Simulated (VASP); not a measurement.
# Ti2C (Fd-3m) in VASP: further runs

Runs on Ti2C. Level: PBE. Tasks: single point.

Program: VASP 6.6.1. These are calculated values, not measurements. Logs are shortened: lines on timing, memory, paths and dates and some standing lists are left out, and cuts for length are marked.

### 1 The crystal as given

It takes space group Fd-3m (No. 227, cubic). Conventional cell: a = 8.637 Å, b = 8.637 Å, c = 8.637 Å, α = 90.00°, β = 90.00°, γ = 90.00°. Ti (site symmetry 3m) has 3 C at 2.11 Å as nearest neighbours. C (site symmetry -3m) has 6 Ti at 2.11 Å as nearest neighbours.

The cell was built by a generator and needn't be a form met in nature.

### 2 Single point, PBE

Input file INCAR:

```
SYSTEM = Ti2C
ALGO = Fast
EDIFF = 1E-5
ENCUT = 520
GGA = PE
ISIF = 2
ISMEAR = 0
LASPH = .TRUE.
LCHARG = .FALSE.
LREAL = Auto
LWAVE = .FALSE.
NELM = 80
PREC = Normal
SIGMA = 0.15
```

Input file KPOINTS:

```
k-points
0
G
  5 5 5
  0 0 0
```

Input file POSCAR:

```
Ti2C
1.0
    0.0000000000      4.3186100000      4.3186100000
    4.3186100000      0.0000000000      4.3186100000
    4.3186100000      4.3186100000      0.0000000000
Ti C
8 4
Direct
    0.8811840000      0.8811840000      0.8811840000
    0.8811840000      0.3564490000      0.8811840000
    0.8811840000      0.8811840000      0.3564490000
    0.3688160000      0.3688160000      0.8935510000
    0.3688160000      0.8935510000      0.3688160000
    0.3564490000      0.8811840000      0.8811840000
    0.3688160000      0.3688160000      0.3688160000
    0.8935510000      0.3688160000      0.3688160000
    0.1250000000      0.6250000000      0.1250000000
    0.1250000000      0.1250000000      0.6250000000
    0.6250000000      0.1250000000      0.1250000000
    0.1250000000      0.1250000000      0.1250000000
```

Potentials or basis: VASP PAW PBE potentials, release 64 (Ti_sv, C).

Run with:

```bash
$ cat potpaw_PBE.64/Ti_sv/POTCAR potpaw_PBE.64/C/POTCAR > POTCAR
$ mpirun -np 1 vasp_std > vasp.out
```

OUTCAR:

```text
SYSTEM = Ti2C
   EDIFF = 1E-5
   ENCUT = 520
   GGA = PE
   ISIF = 2
   ISMEAR = 0
   LASPH = .TRUE.
   LREAL = Auto
   NELM = 80
   PREC = Normal

 ion  position               nearest neighbor table
   1  0.881  0.881  0.881-   9 2.11  10 2.11  11 2.11   2 2.90   3 2.90   6 2.90
   2  0.881  0.356  0.881-  12 2.11  11 2.11  10 2.11   1 2.90   3 2.90   6 2.90
   3  0.881  0.881  0.356-  12 2.11  11 2.11   9 2.11   1 2.90   2 2.90   6 2.90
   4  0.369  0.369  0.894-  12 2.11  11 2.11   9 2.11   5 2.90   7 2.90   8 2.90
   5  0.369  0.894  0.369-  12 2.11  11 2.11  10 2.11   4 2.90   7 2.90   8 2.90
   6  0.356  0.881  0.881-  12 2.11  10 2.11   9 2.11   1 2.90   2 2.90   3 2.90
   7  0.369  0.369  0.369-   9 2.11  10 2.11  11 2.11   4 2.90   5 2.90   8 2.90
   8  0.894  0.369  0.369-  12 2.11  10 2.11   9 2.11   4 2.90   5 2.90   7 2.90
   9  0.125  0.625  0.125-   1 2.11   7 2.11   4 2.11   6 2.11   3 2.11   8 2.11
  10  0.125  0.125  0.625-   1 2.11   7 2.11   5 2.11   6 2.11   2 2.11   8 2.11
  11  0.625  0.125  0.125-   1 2.11   7 2.11   3 2.11   4 2.11   5 2.11   2 2.11
  12  0.125  0.125  0.125-   2 2.11   3 2.11   4 2.11   5 2.11   6 2.11   8 2.11

  LATTYP: Found a face centered cubic cell.
 ALAT       =     8.6372200000

  Lattice vectors:

 A1 = (   0.0000000000,   4.3186100000,   4.3186100000)
 A2 = (   4.3186100000,   0.0000000000,   4.3186100000)
 A3 = (   4.3186100000,   4.3186100000,   0.0000000000)

Analysis of symmetry for initial positions (statically):
=====================================================================
 Subroutine PRICEL returns:
 Original cell was already a primitive cell.

 Routine SETGRP: Setting up the symmetry group for a
 face centered cubic supercell.

 Subroutine GETGRP returns: Found 48 space group operations
 (whereof 24 operations were pure point group operations)
 out of a pool of 48 trial point group operations.

The static configuration has the point symmetry T_d .
 The point group associated with its full space group is O_h .

Analysis of symmetry for dynamics (positions and initial velocities):
=====================================================================
 Subroutine PRICEL returns:
 Original cell was already a primitive cell.

 Routine SETGRP: Setting up the symmetry group for a
 face centered cubic supercell.

 Subroutine GETGRP returns: Found 48 space group operations
 (whereof 24 operations were pure point group operations)
 out of a pool of 48 trial point group operations.

The dynamic configuration has the point symmetry T_d .
 The point group associated with its full space group is O_h .

 Subroutine INISYM returns: Found 48 space group operations
 (whereof 24 operations are pure point group operations),
 and found     1 'primitive' translations

----------------------------------------------------------------------------------------

                                     Primitive cell

  volume of cell :     161.0875

  direct lattice vectors                    reciprocal lattice vectors
     0.000000000  4.318610000  4.318610000    -0.115777993  0.115777993  0.115777993
     4.318610000  0.000000000  4.318610000     0.115777993 -0.115777993  0.115777993
     4.318610000  4.318610000  0.000000000     0.115777993  0.115777993 -0.115777993

  length of vectors
     6.107436833  6.107436833  6.107436833     0.200533367  0.200533367  0.200533367

  position of ions in fractional coordinates (direct lattice)
     0.881184000  0.881184000  0.881184000
     0.881184000  0.356449000  0.881184000
     0.881184000  0.881184000  0.356449000
     0.368816000  0.368816000  0.893551000
     0.368816000  0.893551000  0.368816000
     0.356449000  0.881184000  0.881184000
     0.368816000  0.368816000  0.368816000
     0.893551000  0.368816000  0.368816000
     0.125000000  0.625000000  0.125000000
     0.125000000  0.125000000  0.625000000
     0.625000000  0.125000000  0.125000000
     0.125000000  0.125000000  0.125000000

  ion indices of the primitive-cell ions
   primitive index   ion index
                 1           1
                 2           2
                 3           3
                 4           4
                 5           5
                 6           6
                 7           7
                 8           8
                 9           9
                10          10
                11          11
                12          12

----------------------------------------------------------------------------------------

 KPOINTS: k-points

Automatic generation of k-mesh.
 Grid dimensions read from file:
 generate k-points for:    5    5    5

 Generating k-lattice:

  Cartesian coordinates                     Fractional coordinates (reciprocal lattice)
    -0.023155599  0.023155599  0.023155599     0.200000000  0.000000000  0.000000000
     0.023155599 -0.023155599  0.023155599     0.000000000  0.200000000  0.000000000
     0.023155599  0.023155599 -0.023155599     0.000000000  0.000000000  0.200000000

  Length of vectors
     0.040106673  0.040106673  0.040106673

  Shift w.r.t. Gamma in fractional coordinates (k-lattice)
     0.000000000  0.000000000  0.000000000

 Subroutine IBZKPT returns following result:
 ===========================================

 Found     10 irreducible k-points:

 Following reciprocal coordinates:
            Coordinates               Weight
  0.000000  0.000000  0.000000      1.000000
  0.200000  0.000000  0.000000      8.000000
  0.400000  0.000000  0.000000      8.000000
  0.200000  0.200000  0.000000      6.000000
  0.400000  0.200000  0.000000     24.000000
 -0.400000  0.200000  0.000000     24.000000
 -0.200000  0.200000  0.000000     12.000000
  0.400000  0.400000  0.000000      6.000000
 -0.400000  0.400000  0.000000     12.000000
 -0.400000  0.400000  0.200000     24.000000
   k-points           NKPTS =     10   k-points in BZ     NKDIM =     10   number of bands    NBANDS=     67
   number of dos      NEDOS =    301   number of ions     NIONS =     12
   total plane-waves  NPLWV =  46656
   dimension x,y,z NGX =    36 NGY =   36 NGZ =   36
   dimension x,y,z NGXF=    72 NGYF=   72 NGZF=   72
   ions per type =               8   4
   NGX,Y,Z   is equivalent  to a cutoff of   9.80,  9.80,  9.80 a.u.
   NGXF,Y,Z  is equivalent  to a cutoff of  19.60, 19.60, 19.60 a.u.
 SYSTEM =  Ti2C
   PREC   = normal    normal or accurate (medium, high low for compatibility)
   ISTART =      0    job   : 0-new  1-cont  2-samecut
   ICHARG =      2    charge: 1-file 2-atom 10-const
   ISPIN  =      1    spin polarized calculation?
   LNONCOLLINEAR =      F non collinear calculations
   LSORBIT =      F    spin-orbit coupling
   LASPH  =      T    aspherical Exc in radial PAW
   ENCUT  =  520.0 eV  38.22 Ry    6.18 a.u.  11.36 11.36 11.36*2*pi/ulx,y,z
   NELM   =     80;   NELMIN=  2; NELMDL= -5     # of ELM steps
   EDIFF  = 0.1E-04   stopping-criterion for ELM
   LREAL  =      T    real-space projection
   EDIFFG = 0.1E-03   stopping-criterion for IOM
   NSW    =      0    number of steps for IOM
   IBRION =     -1    ionic relax: 0-MD 1-quasi-New 2-CG
   NFREE  =      0    steps in history (QN), initial steepest desc. (CG)
   ISIF   =      2    stress and relaxation
   ISYM   =      2    0-nonsym 1-usesym 2-fastsym
   POTIM  = 0.5000    time-step for ionic-motion
   TEBEG  =    0.0;   TEEND  =   0.0 temperature during run
   PSTRESS=    0.0 pullay stress
   NELECT =     112.0000    total number of electrons
   NUPDOWN=      -1.0000    fix difference up-down
   EMIN   =  10.00;   EMAX   =-10.00  energy-range for DOS
   EFERMI =   0.00;   METHOD = LEGACY
   ISMEAR =     0;   SIGMA  =   0.15  broadening in eV -4-tet -1-fermi 0-gaus
   EFERMI_NEDOS =   21; number of points for ismear=-14 and -15
   IALGO  =     68    algorithm
   IMIX   =      4    mixing-type and parameters
     AMIX     =   0.40;   BMIX     =  1.00
     AMIX_MAG =   1.60;   BMIX_MAG =  1.00
  volume/ion in A,a.u.               =      13.42        90.59
  Fermi-wavevector in a.u.,A,eV,Ry     =   1.450308  2.740684 28.618396  2.103393
  Thomas-Fermi vector in A             =   2.567935
   LORBIT       =      0    0 simple, 1 ext, 2 COOP (PROOUT), +10 PAW based schemes
   GGA     = PE    functional components
   LHFCALC =     F    Hartree Fock is set to
   AEXX    =    0.0000 exact exchange contribution
   IVDW    =     0    specifies the selected vdW correction
   LEPSILON=     F    determine dielectric tensor
   LRPA    =     F    only Hartree local field effects (RPA)
 non-spin polarized calculation
 RMM-DIIS sequential band-by-band and
 Gauss-broadening in eV      SIGMA  =   0.15
  energy-cutoff  :      520.00
  volume of cell :      161.09
 maximum number of plane-waves:      4363
   NGX = 23   NGY = 23   NGZ = 23

 number of electron     112.0000034 magnetization

 Free energy of the ion-electron system (eV)
  ---------------------------------------------------
  ext. energy  EPLUGINS =         0.00000000
  ---------------------------------------------------
  free energy    TOTEN  =      -107.49935437 eV

  energy without entropy =     -107.44256097  energy(sigma->0) =     -107.47095767

 E-fermi :   8.1187     XC(G=0): -11.7218

 val. band max:        8.0598683388   @ k =   0.4000   0.4000   0.0000
 cond. band min:       8.1384168791   @ k =  -0.4000   0.4000   0.0000
 fundamental gap:      0.0785485403
 Fermi energy:         8.1187193388

 k-point     1 :       0.0000    0.0000    0.0000
  band No.  band energies     occupation
      1     -48.6211      2.00000
      2     -48.5494      2.00000
      3     -48.5392      2.00000
      4     -48.5392      2.00000
      5     -48.5392      2.00000
      6     -48.5156      2.00000
[... 59 lines left out ...]
     66      10.8228      0.00000
     67      11.0028      0.00000
[... 628 lines left out ...]
     66       9.9793      0.00000
     67      10.3341      0.00000

------------------------ aborting loop because EDIFF is reached ----------------------------------------

  FORCE on cell =-STRESS in cart. coord.  units (eV):
  Direction    XX          YY          ZZ          XY          YZ          ZX
  --------------------------------------------------------------------------------------
  -------------------------------------------------------------------------------------
  Total        0.0158891      0.0158891      0.0158891      0.0000000     -0.0000000      0.0000000
  in kB        0.1580326      0.1580326      0.1580326      0.0000000     -0.0000000      0.0000000
  external PRESSURE =       0.1580326 kB  Pullay stress =       0.0000000 kB

 VOLUME and BASIS-vectors are now :
 -----------------------------------------------------------------------------
  energy-cutoff  :      520.00
  volume of cell :      161.09
      direct lattice vectors                 reciprocal lattice vectors
     0.000000000  4.318610000  4.318610000    -0.115777993  0.115777993  0.115777993
     4.318610000  0.000000000  4.318610000     0.115777993 -0.115777993  0.115777993
     4.318610000  4.318610000  0.000000000     0.115777993  0.115777993 -0.115777993

 POSITION                                       TOTAL-FORCE (eV/Angst)
 -----------------------------------------------------------------------------------
      7.61098      7.61098      7.61098        -0.003982     -0.003982     -0.003982
      5.34485      7.61098      5.34485         0.003982     -0.003982      0.003982
      5.34485      5.34485      7.61098         0.003982      0.003982     -0.003982
      5.45167      5.45167      3.18554        -0.003982     -0.003982      0.003982
      5.45167      3.18554      5.45167        -0.003982      0.003982     -0.003982
      7.61098      5.34485      5.34485        -0.003982      0.003982      0.003982
      3.18554      3.18554      3.18554         0.003982      0.003982      0.003982
      3.18554      5.45167      5.45167         0.003982     -0.003982     -0.003982
      3.23896      1.07965      3.23896        -0.000000     -0.000000     -0.000000
      3.23896      3.23896      1.07965        -0.000000     -0.000000     -0.000000
      1.07965      3.23896      3.23896        -0.000000     -0.000000     -0.000000
      1.07965      1.07965      1.07965        -0.000000     -0.000000     -0.000000
 -----------------------------------------------------------------------------------
    total drift:                                0.000000      0.000000      0.000000

  FREE ENERGIE OF THE ION-ELECTRON SYSTEM (eV)
  ---------------------------------------------------
  free  energy   TOTEN  =      -107.4993543716 eV

  energy  without entropy=     -107.4425609707  energy(sigma->0) =     -107.47095767
```

It took 1.8 min on 1 thread of Intel Xeon 6975P-C (Granite Rapids), shared host; peak memory 0.25 GiB.

Results:

```yaml
Free_energy: -107.4994 eV
Pressure: 0.0 GPa
Largest_force: 0.007 eV/Å
Band_gap_on_the_k_mesh: none (metal or under the smearing width)
```

Forces on the atoms (eV/Å):
```
Ti  -0.004 -0.004 -0.004
Ti   0.004 -0.004  0.004
Ti   0.004  0.004 -0.004
Ti  -0.004 -0.004  0.004
Ti  -0.004  0.004 -0.004
Ti  -0.004  0.004  0.004
Ti   0.004  0.004  0.004
Ti   0.004 -0.004 -0.004
C    0.000  0.000  0.000
C    0.000  0.000  0.000
C    0.000  0.000  0.000
C    0.000  0.000  0.000
```

### 3 Single point, PBE

This run uses another cell than the first one, of 13.24 Å³/atom, 0.986 times its volume.

INCAR is that of step 2.

Input file KPOINTS:

```
k-points
0
G
  5 5 4
  0 0 0
```

Input file POSCAR:

```
Ti2C
1.0
    5.0305800000      0.0000000000      0.0000000000
    0.0000000000      5.0305800000      0.0000000000
    0.0000000000      0.0000000000      6.2770600000
Ti C
8 4
Direct
    0.2013170000      0.7986830000      0.2500000000
    0.2013170000      0.7986830000      0.7500000000
    0.7986830000      0.2013170000      0.2500000000
    0.7986830000      0.2013170000      0.7500000000
    0.7013170000      0.7013170000      0.0000000000
    0.7013170000      0.7013170000      0.5000000000
    0.2986830000      0.2986830000      0.0000000000
    0.2986830000      0.2986830000      0.5000000000
    0.0000000000      0.0000000000      0.0000000000
    0.0000000000      0.0000000000      0.5000000000
    0.5000000000      0.5000000000      0.2500000000
    0.5000000000      0.5000000000      0.7500000000
```

Potentials or basis: VASP PAW PBE potentials, release 64 (Ti_sv, C).

Run with:

```bash
$ cat potpaw_PBE.64/Ti_sv/POTCAR potpaw_PBE.64/C/POTCAR > POTCAR
$ mpirun -np 1 vasp_std > vasp.out
```

OUTCAR:

```text
SYSTEM = Ti2C
   EDIFF = 1E-5
   ENCUT = 520
   GGA = PE
   ISIF = 2
   ISMEAR = 0
   LASPH = .TRUE.
   LREAL = Auto
   NELM = 80
   PREC = Normal

 ion  position               nearest neighbor table
   1  0.201  0.799  0.250-   9 2.12  10 2.12  11 2.12   3 2.86
   2  0.201  0.799  0.750-   9 2.12  10 2.12  12 2.12   4 2.86
   3  0.799  0.201  0.250-   9 2.12  10 2.12  11 2.12   1 2.86
   4  0.799  0.201  0.750-   9 2.12  10 2.12  12 2.12   2 2.86
   5  0.701  0.701  0.000-  11 2.12  12 2.12   9 2.12   7 2.86
   6  0.701  0.701  0.500-  11 2.12  12 2.12  10 2.12   8 2.86
   7  0.299  0.299  0.000-  11 2.12  12 2.12   9 2.12   5 2.86
   8  0.299  0.299  0.500-  11 2.12  12 2.12  10 2.12   6 2.86
   9  0.000  0.000  0.000-   1 2.12   2 2.12   3 2.12   4 2.12   5 2.12   7 2.12
  10  0.000  0.000  0.500-   1 2.12   2 2.12   3 2.12   4 2.12   6 2.12   8 2.12
  11  0.500  0.500  0.250-   5 2.12   6 2.12   7 2.12   8 2.12   1 2.12   3 2.12
  12  0.500  0.500  0.750-   5 2.12   6 2.12   7 2.12   8 2.12   2 2.12   4 2.12
[... 7 lines left out ...]
 A1 = (   5.0305800000,   0.0000000000,   0.0000000000)
[... 1468 lines left out ...]
     66      10.3132      0.00000
     67      10.4326      0.00000

------------------------ aborting loop because EDIFF is reached ----------------------------------------

  FORCE on cell =-STRESS in cart. coord.  units (eV):
  Direction    XX          YY          ZZ          XY          YZ          ZX
  --------------------------------------------------------------------------------------
  -------------------------------------------------------------------------------------
  Total       -0.0962574     -0.0962574     -0.0607898      0.0000000      0.0000000      0.0000000
  in kB       -0.9708502     -0.9708502     -0.6131252      0.0000000      0.0000000      0.0000000
  external PRESSURE =      -0.8516086 kB  Pullay stress =       0.0000000 kB

 VOLUME and BASIS-vectors are now :
 -----------------------------------------------------------------------------
  energy-cutoff  :      520.00
  volume of cell :      158.85
      direct lattice vectors                 reciprocal lattice vectors
     5.030580000  0.000000000  0.000000000     0.198784236  0.000000000  0.000000000
     0.000000000  5.030580000  0.000000000     0.000000000  0.198784236  0.000000000
     0.000000000  0.000000000  6.277060000     0.000000000  0.000000000  0.159310250

 POSITION                                       TOTAL-FORCE (eV/Angst)
 -----------------------------------------------------------------------------------
      1.01274      4.01784      1.56926         0.014560     -0.014560      0.000000
      1.01274      4.01784      4.70779         0.014560     -0.014560     -0.000000
      4.01784      1.01274      1.56926        -0.014560      0.014560      0.000000
      4.01784      1.01274      4.70779        -0.014560      0.014560     -0.000000
      3.52803      3.52803      0.00000         0.014560      0.014560     -0.000000
      3.52803      3.52803      3.13853         0.014560      0.014560      0.000000
      1.50255      1.50255      0.00000        -0.014560     -0.014560     -0.000000
      1.50255      1.50255      3.13853        -0.014560     -0.014560      0.000000
      0.00000      0.00000      0.00000        -0.000000      0.000000     -0.000000
      0.00000      0.00000      3.13853        -0.000000      0.000000     -0.000000
      2.51529      2.51529      1.56926         0.000000      0.000000     -0.000000
      2.51529      2.51529      4.70779         0.000000      0.000000     -0.000000
 -----------------------------------------------------------------------------------
    total drift:                                0.000000      0.000000      0.000000

  FREE ENERGIE OF THE ION-ELECTRON SYSTEM (eV)
  ---------------------------------------------------
  free  energy   TOTEN  =      -107.3218294261 eV

  energy  without entropy=     -107.2266481530  energy(sigma->0) =     -107.27423879
```

OSZICAR:

```text
N       E                     dE             d eps       ncg     rms          rms(c)
DAV:   1     0.165511495227E+04    0.16551E+04   -0.54908E+04  2412   0.207E+03
DAV:   2     0.146902935585E+03   -0.15082E+04   -0.14716E+04  2412   0.649E+02
DAV:   3    -0.104013257449E+03   -0.25092E+03   -0.24306E+03  3702   0.221E+02
[... 25 lines left out ...]
RMM:  29    -0.107321788214E+03   -0.17715E-04   -0.21020E-04  2797   0.416E-02    0.270E-03
RMM:  30    -0.107321802551E+03   -0.14337E-04   -0.17186E-04  2735   0.376E-02    0.311E-03
RMM:  31    -0.107321813517E+03   -0.10966E-04   -0.13440E-04  2642   0.341E-02    0.326E-03
RMM:  32    -0.107321822517E+03   -0.89999E-05   -0.11118E-04  2541   0.314E-02    0.339E-03
RMM:  33    -0.107321829426E+03   -0.69094E-05   -0.89620E-05  2478   0.292E-02
   1 F= -.10732183E+03 E0= -.10727424E+03  d E =-.951813E-01
```

Run time: 1.9 min. Hardware: 1 thread of Intel Xeon 6975P-C (Granite Rapids), shared host; peak memory 0.25 GiB.

What came out:

```
Free energy            : -107.3218 eV
Pressure               : -0.1 GPa
Largest force          : 0.021 eV/Å
Band gap on the k mesh : none (metal or under the smearing width)
```

Forces in eV/Å, atoms in the order of the input:
```
Ti   0.015 -0.015  0.000
Ti   0.015 -0.015  0.000
Ti  -0.015  0.015  0.000
Ti  -0.015  0.015  0.000
Ti   0.015  0.015  0.000
Ti   0.015  0.015  0.000
Ti  -0.015 -0.015  0.000
Ti  -0.015 -0.015  0.000
C    0.000  0.000  0.000
C    0.000  0.000  0.000
C    0.000  0.000  0.000
C    0.000  0.000  0.000
```

Levels at points of the mesh, in eV from the Fermi level:
```csv
k point,band 54,band 55,band 56,band 57,band 58,band 59
"(0.00, 0.00, 0.00)",-0.62,-0.58,-0.58,-0.05,0.79,0.92
"(0.00, 0.00, 0.50)",-0.38,-0.01,-0.01,0.03,0.03,0.03
```
